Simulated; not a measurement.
Input

```yaml
crystal:
  lattice:
    - [4.6691905602, 0.0, 0.0]
    - [-2.3345952801, 4.0436376402, 0.0]
    - [0.0, 0.0, 2.7789654068]
  atoms:
    - { symbol: Au, position: [0.0, 1.0, 0.0] }
    - { symbol: Au, position: [0.3333333333, 0.6666666667, 0.5] }
    - { symbol: Au, position: [0.6666666667, 0.3333333333, 0.5] }
hamiltonian:
  xc: blyp
  pseudopotentials:
    kind: paw
    paw:
      Au: "pseudopotentials/Au.paw"
basis:
  ecutwfc: 420
  fft_grid_basis: typed
kpoints:
  mp_grid: { grid: [9, 9, 12], shift: [0, 0, 0] }
magnetization:
  spin_polarized: false
scf:
  occupations: { method: fermi_dirac, width: 0.1 }
  lower_state_search: "off"
output:
  stress: true
```

and its output:

```
Engine: dft, x86_64-unknown-linux-gnu
Pseudopotentials: kind: paw
Pseudopotential: Au, paw, valence charge 19, recommended cutoff 420 eV (normal) 
Functional definition: BLYP
  parameter beta = 0.0042
  parameter a = 0.04918
  parameter b = 0.132
  parameter c = 0.2533
  parameter d = 0.349
  exchange = b88_x(beta = beta)
  correlation = lyp_c(a = a, b = b, c = c, d = d)
Crystal: 3 atoms, lattice volume = 52.468 Å³
Basis set: ecut = 420 eV, 1023 PW (Γ), exchange–correlation on 64×64×40 points (8 copies of the dense FFT grid, shifted against one another)
Bands: 33, of which v1, the nominal top of the filled ones, is band 29 counted from 1 (28 counted from 0)
Symmetry: 24 space group operations
Space group: P6/mmm (ITA 191), of the structure as read, at distance tolerance 3.7e-5 Å
k-points: 84 of 972
Non-local potential: Au, projectors of the file, l = 0: 3, l = 1: 2, l = 2: 2, l = 3: 1
PAW form: soft (Blöchl's): semilocal exchange-correlation on the pseudo side does not see the compensation charge
PAW frozen core: Au, regenerated for the run's functional, and the local potential with it (the file was generated under x = pbe(κ = 0.804, μ = 0.2195149727645171), c = pbe(β = 0.06672455060314922))
PAW one-centre angular grid: Au, 590 points (default); XC on 64 Gauss nodes
Initial density: superposition of atomic densities (neutral atoms: chi_scale 0, normalization atom), corrected by the library's trained network
Initial wavefunctions: pseudopotential atomic-orbital guess
Functional: x = b88, c = lyp
SCF iter   1: F=—  HF=-39527.585838 eV  |F-HF|=—  |Δ(HF+E_count)|=         —  Δρ=7.52e-3  dr2=3.09e-2  ethr=1.77e-3  ⟨swp⟩=5.5  Hψ=9209  notcnv=0
SCF iter   2: F=—  HF=-39527.582931 eV  |F-HF|=—  |Δ(HF+E_count)|=   2.91e-3  Δρ=4.26e-3  dr2=8.71e-3  ethr=5.43e-5  ⟨swp⟩=1.6  Hψ=4133  notcnv=0
SCF iter   3: F=—  HF=-39527.582195 eV  |F-HF|=—  |Δ(HF+E_count)|=   7.36e-4  Δρ=1.07e-3  dr2=4.16e-4  ethr=1.53e-5  ⟨swp⟩=2.0  Hψ=3642  notcnv=0
SCF iter   4: F=—  HF=-39527.582368 eV  |F-HF|=—  |Δ(HF+E_count)|=   1.73e-4  Δρ=2.02e-4  dr2=1.44e-5  ethr=7.29e-7  ⟨swp⟩=2.1  Hψ=4078  notcnv=0
SCF iter   5: F=—  HF=-39527.582407 eV  |F-HF|=—  |Δ(HF+E_count)|=   3.92e-5  Δρ=5.68e-5  dr2=1.60e-6  ethr=2.53e-8  ⟨swp⟩=2.2  Hψ=4467  notcnv=0
SCF iter   6: F=—  HF=-39527.582407 eV  |F-HF|=—  |Δ(HF+E_count)|=   5.37e-7  Δρ=1.97e-5  dr2=2.30e-7  ethr=2.81e-9  ⟨swp⟩=2.0  Hψ=4134  notcnv=0
SCF iter   7: F=-39527.582407 eV  HF=-39527.582408 eV  |F-HF|=1.58e-8  |Δ(HF+E_count)|=   2.91e-8  Δρ=7.41e-6  dr2=3.50e-8  ethr=1.75e-10  ⟨swp⟩=4.0  Hψ=9259  notcnv=0
SCF 1 converged in 7 iterations: F = -39527.582407 eV  dr2 = 3.50e-8
SCF converged after 7 iterations
Free energy (F): -39527.582407 eV
Harris-Foulkes:  -39527.582408 eV  (|F-HF|=1.58e-8)
Internal energy: -39527.555401 eV  (E = F + TS)
E sigma→0 (E₀):  -39527.568904 eV
Entropy (-TS):   -0.027007 eV (-9.002 meV/atom)
Fermi energy:    20.473850 eV
--- Per-component energies (eV) ---
  E_band       = -627.582761
  E_kinetic    = 1819.560477
  E_local      = -5256.083185  (includes V_loc(G=0)·N_el)
  E_nonlocal   = 214.962865
  E_hartree    = 2242.268954
  E_xc         = -675.429882
  E_vxc        = -813.369953  (∫ρ·V_xc dr)
  E_paw        = -29210.285448  (= ΣΔE_a)
  E_vpaw       = -1077.207640  (= ΣTr[D̂ρ^β])
  E_aug_tail   = 0.003879  (compensation charges beyond the density's cutoff)
  E_ewald      = -8662.979937
  E_core_change = 0.426876  (= ΣΔE_core)
  E_smearing   = -0.027007  (= −TS)
  E_closure    = 0.000000  (closes the sum)
  Σ components = -39527.582407   (vs F -39527.582407, Δ=0.00e0)
--- Stress (GPa, compression-positive) ---
       18.773535       0.000000       0.000000
        0.000000      18.773535       0.000000
        0.000000       0.000000      16.841185
  P = ⅓ Tr σ = 18.1294 GPa (181.294 kbar)
```

The BLYP equation of state behind this (3 atoms in its input) needed 1.5 s of wall time on 2 threads of AMD EPYC 9R45 (Zen 5). The host was shared, so the time is rough. The program was a development build.
